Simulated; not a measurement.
Nb started on an Al site in zincblende AlP, 64 atoms, charge +2

All numbers come from an electronic-structure code (PAW, plane waves, no spin–orbit coupling) at the single k point (¼, ¼, ¼) without its symmetry partners. The atoms were relaxed with PBEsol in a fixed cell; other functionals are single points on those atoms unless said otherwise. The valence top and gap of the host come from its small cell on a dense mesh, with the band extrema sought between the mesh points, lined up by the mean potential, PBEsol gap 1.45 eV, HSE06 gap 2.28 eV. The charge correction uses an assumed dielectric constant of 9.8.

Relaxed structure:

```
Al Nb P
1.0
    10.94000    0.00000    0.00000
     0.00000   10.94000    0.00000
     0.00000    0.00000   10.94000
Al Nb P
31 1 32
Cartesian
  10.9394 0.0037 0.0032
  10.9345 10.9367 5.4749
  10.9352 5.4728 10.9384
  0.0027 5.4691 5.4714
  5.4712 10.9384 10.9372
  5.4681 0.0040 5.4705
  5.4688 5.4714 0.0044
  2.7291 2.7303 0.0086
  2.6975 2.6966 5.4374
  2.7281 8.2140 0.0028
  2.6931 8.2509 5.5246
  8.2130 2.7299 0.0039
  8.2507 2.6932 5.5265
  8.2133 8.2143 0.0042
  8.2323 8.2322 5.4315
  2.7263 0.0008 2.7320
  2.7262 10.9380 8.2161
  2.6980 5.4354 2.7026
  2.6915 5.5183 8.2524
  8.2113 10.9386 2.7331
  8.2106 10.9358 8.2156
  8.2487 5.5193 2.6976
  8.2305 5.4290 8.2352
  0.0017 2.7295 2.7325
  10.9385 2.7284 8.2181
  10.9388 8.2129 2.7318
  10.9381 8.2114 8.2172
  5.4327 2.6980 2.7004
  5.5185 2.6919 8.2547
  5.5189 8.2514 2.6941
  5.4271 8.2320 8.2354
  5.4217 5.4240 5.4253
  1.3667 1.3681 1.3711
  1.3636 1.3650 6.8491
  1.3650 6.8457 1.3681
  1.3543 6.8388 6.8424
  6.8450 1.3653 1.3687
  6.8376 1.3538 6.8426
  6.8387 6.8391 1.3584
  6.8010 6.8020 6.8048
  4.1048 4.1065 1.3649
  4.0867 4.0861 6.8903
  4.0959 9.5790 1.3662
  4.1067 9.5891 6.8431
  9.5778 4.0977 1.3684
  9.5881 4.1071 6.8443
  9.5763 9.5780 1.3710
  9.5659 9.5652 6.8486
  4.1020 1.3607 4.1050
  4.0932 1.3652 9.5804
  4.0849 6.8901 4.0883
  4.1033 6.8403 9.5891
  9.5755 1.3655 4.1001
  9.5720 1.3660 9.5778
  9.5866 6.8394 4.1095
  9.5641 6.8450 9.5694
  1.3615 4.1034 4.1074
  1.3645 4.0960 9.5820
  1.3638 9.5769 4.1012
  1.3638 9.5751 9.5794
  6.8870 4.0847 4.0914
  6.8385 4.1062 9.5908
  6.8386 9.5861 4.1100
  6.8438 9.5641 9.5700
```

Chemical potentials μ are those of reference phases of the elements at zero temperature by the same functional (the usual solids, diamond for C, grey Sn, and the molecules H2, N2, O2, F2, Cl2, Br2 and S8).

```tsv
functional	E(defect) − E(host) − Σ nμ + q·E_VBM (eV)	monopole (eV)	alignment (eV)	formation energy at E_F = VBM (eV)	moment (μB)	wall time, shared host
PBEsol	0.35	0.76	0.16	1.27	0 (no spin)	16 s on NVIDIA H100 (relaxation)
HSE06	-0.34	0.76	0.20	0.62	0 (no spin)	44 s on NVIDIA H100
```

Question: How does the monopole term follow by hand for this cubic cell?

Answer: q²·α·e²/(4πε₀)/(2εL) with the Madelung constant α = 2.837 and e²/4πε₀ = 14.40 eV·Å: 4 × 2.837 × 14.40 / (2 × 9.8 × 10.940) = 0.76 eV.

HSE06 one-electron levels near the gap (the ten most localised at most), from the host's valence top, not corrected for the charge's images:

```csv
level (eV),spin,filling,atoms sharing it,element of the atom with most weight
-0.17,both,2.00,46.5,spread
-0.17,both,2.00,46.5,spread
1.50,both,0.00,3.4,Nb
1.50,both,0.00,3.4,Nb
2.27,both,0.00,7.7,Nb
2.39,both,0.00,8.6,Nb
2.39,both,0.00,8.6,Nb
```

All elements are taken at their own reference at once; growth conditions shift these energies, within the limits that competing phases set.

The runs had no spin; a d shell or close levels can favour a state with a moment.

One k point and a cell of this size can leave errors of several tenths of an eV in such numbers.
